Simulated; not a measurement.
MoGe₂As₄ (MoSi2N4-type monolayer), relaxed with r2SCAN. In-plane lattice: a = 3.662 Å, b = 3.662 Å, γ = 120.0°; thickness between the outer nuclei 10.04 Å. Mo has 6 As at 2.57 Å; As has 1 Ge at 2.41 Å and 3 Mo at 2.57 Å; Ge has 4 As at 2.41 Å; As has 3 Ge at 2.41 Å.

```xyz
7
Lattice="3.6618 0.0000 0.0000 -1.8309 3.1712 0.0000 0.0000 0.0000 43.7511" Properties=species:S:1:pos:R:3 pbc="T T F"
Mo    0.0000    0.0000   13.0000
As    0.0000    2.1141   14.4591
As    0.0000    2.1141   11.5409
Ge    0.0000    2.1141   16.8707
Ge    0.0000    2.1141    9.1293
As    1.8309    1.0571   18.0194
As    1.8309    1.0571    7.9806
```
Periodic in the plane only; c spans the vacuum.

4 runs of the program on this cell differ in the functional (and in the settings that go with it). Levels are in eV from each run's valence top; v1 is the last filled band, c1 the first empty one.

Run A, mean stress +2.7 N/m (compression positive):

| point | v2 | v1 | c1 | c2 |
| --- | --- | --- | --- | --- |
| Γ | -0.32 | -0.01 | 1.99 | 2.01 |
| M | -0.75 | -0.75 | 1.12 | 1.29 |
| K | -1.64 | -0.06 | 0.48 | 0.82 |

Run B, mean stress -1.6 N/m (compression positive):

| point | v2 | v1 | c1 | c2 |
| --- | --- | --- | --- | --- |
| Γ | -0.46 | -0.12 | 3.33 | 3.37 |
| M | -0.97 | -0.91 | 2.28 | 2.42 |
| K | -1.93 | 0.00 | 1.34 | 1.99 |

Run C, mean stress -1.4 N/m (compression positive):

| point | v2 | v1 | c1 | c2 |
| --- | --- | --- | --- | --- |
| Γ | -0.42 | -0.07 | 2.73 | 2.77 |
| M | -0.92 | -0.86 | 1.66 | 1.80 |
| K | -1.86 | 0.00 | 0.76 | 1.37 |

Run D, mean stress 0.0 N/m (compression positive):

| point | v2 | v1 | c1 | c2 |
| --- | --- | --- | --- | --- |
| Γ | -0.39 | -0.01 | 2.39 | 2.42 |
| M | -0.87 | -0.76 | 1.30 | 1.40 |
| K | -1.74 | -0.05 | 0.55 | 0.98 |

Problem. Match the runs to PBE, r2SCAN, HSE06, PBE0.

Solution. A is PBE, B is PBE0, C is HSE06, D is r2SCAN. In order of the gap: PBE 0.48, r2SCAN 0.55, HSE06 0.76, PBE0 1.34 eV. The stress vanishes for r2SCAN, which relaxed the cell.

The cell comes from a prototype generator: it can be a known phase or a hypothetical one. Spin polarisation is off.

Spin-orbit coupling is left out.

The program warns that its thresholds are loose for a hybrid's stress.

The meshes of the hybrids are coarse, so their gaps aren't converged to the digits shown.

For some runs the program warns that the potential is rough where the density is thin, which bears on empty states near the vacuum.

Wall-clock times with 7 atoms in the input: PBE band structure, 11 s; r2SCAN single point, 14 s; PBE relaxation, 36 s; r2SCAN relaxation, 48 s; PBE0 single point, 9.7 min; HSE06 single point, 11 min. They ran on 4 threads of AMD EPYC 9R45 (Zen 5). Launch command: `dft run input.yaml --threads 4 --pin off --max-ram 5529MiB --backend cpu --events-out ev --progress --plain --runs-dir out`. The times give a sense of scale, and aren't a controlled comparison. The hosts were shared, and the program was a development build.
